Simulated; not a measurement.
# Charge transition levels of a Ga vacancy in zincblende GaAs

Supercell of 63 atoms (a = 11.320 Å, b = 11.320 Å, c = 11.320 Å, α = 90.00°, β = 90.00°, γ = 90.00°), the single k point (¼, ¼, ¼) without its symmetry partners, the program with PAW and plane waves, without spin–orbit coupling. Each charge state was relaxed with PBEsol; where several starts ran, each row takes the lowest. The valence top and gap of the host come from its small cell on a dense mesh, with the band extrema sought between the mesh points, lined up by the mean potential. Energies hold the monopole and alignment terms (assumed dielectric constant 12.9) and put the Fermi level at the host's valence top.

PBEsol (host gap 0.42 eV):

```tsv
charge	energy less that of q = +1 (eV)	moment (μB)	nearest atoms to the placed atom or the middle of the vacant sites (Å)
+1*	0.000	0 (no spin)	As 1.90, As 2.23, As 2.24, As 2.24
0*	-0.224	1.0	As 1.94, As 2.22, As 2.23, As 2.25
−1	-0.241	2.0	As 1.97, As 2.22, As 2.23, As 2.23
−2*	0.049	1.0	As 2.00, As 2.15, As 2.20, As 2.22
−3	0.551	0.0	As 2.02, As 2.16, As 2.16, As 2.17
```

Problem. Where do the PBEsol transition levels lie? A level (q/q′) is [E(q′) − E(q)]/(q − q′).

Solution. Among the charges computed, from the valence top: (+1/0) at -0.22 eV (with a starred state), below the gap; (0/−1) at -0.02 eV (with a starred state), below the gap; (−1/−2) at 0.29 eV (with a starred state); (−2/−3) at 0.50 eV (with a starred state), above the gap.

* the charge sits partly or wholly in a band of the host, so this cell can't place a level with this state, and a match or miss with it says little.

A level within a few tenths of an eV of an edge may be shallow, or near the edge only because that functional's gap is too small. A cell of this size at one k point can't place a shallow carrier.

By PBEsol the host's top filled band at this k point lies 0.24 eV below the valence top and its lowest empty band 0.61 eV above the conduction edge. A charge in those bands shifts the levels by as much, and the point-charge term doesn't apply to it.

A level outside the gap means that one of its two charge states isn't stable for a Fermi level in the gap, in this cell.

The two unstarred states fit the simple picture of a cation vacancy, in which arsenic dangling bonds form a filled a₁ level and a threefold t₂ level. With charge −1 the t₂ level holds two holes, and the moment of 2.0 μB means that they align by Hund's rule; with −3 it is full and the moment vanishes. In both states the listed arsenic atoms sit closer to the vacant site than a host bond length, as expected when lone pairs gain s character and their back bonds become more pyramidal.

A full t₂ shell gives no Jahn–Teller drive, yet at −3 one arsenic lies at 2.02 Å and the others at 2.16 to 2.17 Å. The lone k point singles out one ⟨111⟩ direction, so this unevenness is probably an artefact of sampling.

Taken literally, the levels would keep −3 from being stable in the gap, whereas the gallium vacancy is well known as a triple acceptor in n-type GaAs. The conduction edge, which semilocal functionals place too low, is a likely cause.

Cost: 8 of the runs behind this (inputs of 2 to 63 atoms) took 1.6 to 12 s of wall time each (median 8.9 s), on 2 to 11 threads of AMD EPYC 7R13 or Arm Neoverse V2 (where recorded), plus one NVIDIA GB300 or H100 GPU for 6 of the runs. Of these: PBEsol single point (3 runs, 2 to 4 atoms), 1.6 to 8.4 s each on 2 to 8 threads, plus one NVIDIA GB300 GPU for one of the runs; PBEsol relaxation (4 runs, 63 atoms), 7.4 to 12 s each on one NVIDIA GB300 or H100 GPU, with 4 to 11 threads. Launch command of the longest: `dft run in.yaml --threads 8 --pin off --max-ram 118750MiB --runs-dir r --events-out ev --progress --plain --backend cuda --devices 0,`. The times give a sense of scale, and aren't a controlled comparison. Some machines were shared with other jobs. The program was a development build.
